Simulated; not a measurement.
# A decomposition energy, worked out: Al4CoNi3

Method: DFT PBE, scalar-relativistic, plane waves, PAW. All cells share a 420 eV cutoff and Γ-centred k meshes spaced at most about 0.3 Å⁻¹ (about 0.25 or finer for metals, 2π included). Spin is collinear in cells that carry moments; the others ran without spin or lost their moments.

The zero of energy is the elements' standard structures at the same level; no fitted shifts are applied.

These are static total energies at zero pressure. The k mesh leaves some 4 meV/atom of noise in the energy of each metallic cell. The magnetic state reached may not be the lowest.

A trial structure of Al4CoNi3 (reached from: Ni/Co ordered on a cell of AlNi; relaxed: space group P4/mmm (No. 123), a = 4.083 Å, c = 5.767 Å) has a formation energy of -0.622 eV/atom. At its composition the lowest mixture among the elements and 18 reference phases computed alike (known compounds that weren't computed, and may change it: Al13Co4) consists of these:

| phase | source | ΔE_f (eV/atom) |
| --- | --- | --- |
| AlCo (Pm-3m) | Materials Project | -0.592 |
| AlNi (P4/mmm) | Materials Project | -0.653 |

Task: Write the balanced decomposition and find its energy per atom, per formula unit and per mole of formula units.

Result: Balancing Al, Co and Ni gives Al4CoNi3 → AlCo + 3 AlNi. The left side holds 8 atoms, and the products take 2/8 (AlCo) and 6/8 (AlNi) of them. The mixture therefore lies at 2/8 × (-0.592) + 6/8 × (-0.653) = -0.638 eV/atom. The reaction energy is -0.638 − (-0.622) = -0.016 eV/atom. Times 8 atoms that is -0.128 eV per Al4CoNi3, and times 96.485 it is -12 kJ per mole of Al4CoNi3. Decomposition is downhill, so the trial structure is unstable against this mixture. A margin this small is within the errors of the functional.
